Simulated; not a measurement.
Zn2PHO5 — ⁶⁷Zn nuclear quadrupole resonance

Cell: a COD entry, ions relaxed with PBE at fixed cell.

```cif
data_Zn2PHO5
_symmetry_space_group_name_H-M 'P-1'
_symmetry_Int_Tables_number 2
_cell_length_a 5.5517
_cell_length_b 5.7001
_cell_length_c 6.4707
_cell_angle_alpha 77.330
_cell_angle_beta 77.190
_cell_angle_gamma 86.880
loop_
_atom_site_label
_atom_site_type_symbol
_atom_site_symmetry_multiplicity
_atom_site_Wyckoff_symbol
_atom_site_fract_x
_atom_site_fract_y
_atom_site_fract_z
Zn1 Zn 2 i 0.6158 0.7516 0.4910
Zn3 Zn 2 i 0.9717 0.2605 0.1894
H H 2 i 0.5633 0.0942 0.1748
P P 2 i 0.1676 0.7508 0.2731
O9 O 2 i 0.2312 0.0101 0.1457
O11 O 2 i 0.0577 0.6131 0.1329
O13 O 2 i 0.4059 0.6178 0.3283
O15 O 2 i 0.0271 0.2470 0.5122
O17 O 2 i 0.6383 0.1107 0.2947
```

One atom of each set is listed.

All values are calculated (DFT, r2SCAN, plane waves and PAW, scalar-relativistic, 500 eV cutoff, Γ-centred 4×4×4 k-points, Fermi–Dirac smearing 0.02 eV), not measured.

⁶⁷Zn: I = 5/2, Q = 122.0 mb (year-2017 value). Static lattice, zero field.

(1) At which frequencies do the ⁶⁷Zn NQR lines lie?

Answers

(1) For I = 5/2 and η = 0 the lines are 3|C_Q|/20 and twice that; η pulls their ratio below 2. At large η the states mix, and weaker lines appear at sums of the main ones; lines under 5 % of the strongest are left out.

```
site  atoms  V_zz (10²¹ V/m²)  C_Q (MHz)     η  line frequencies (MHz)
 Zn1      2             -3.65      -10.8  0.77        2.43, 2.95, 5.39
 Zn3      2              2.00       5.90  0.79        1.36, 1.62, 2.97
```

The largest force is 0.6 eV/Å, so the atoms aren't at the calculated equilibrium and relaxing them would move these values. With these PAW files V_zz is typically within 2 to 3 % of all-electron values, but misses above 10 % occur on Zn.

The run behind this (18 atoms in its input) took 2.1 min of wall time on one thread of Arm Neoverse V1. Launch command: `dft run input.yaml --threads 1 --pin off --max-ram 3072MiB --backend cpu --events-out ev --progress --plain --runs-dir out`. The host was shared with other jobs. The program was a development build.
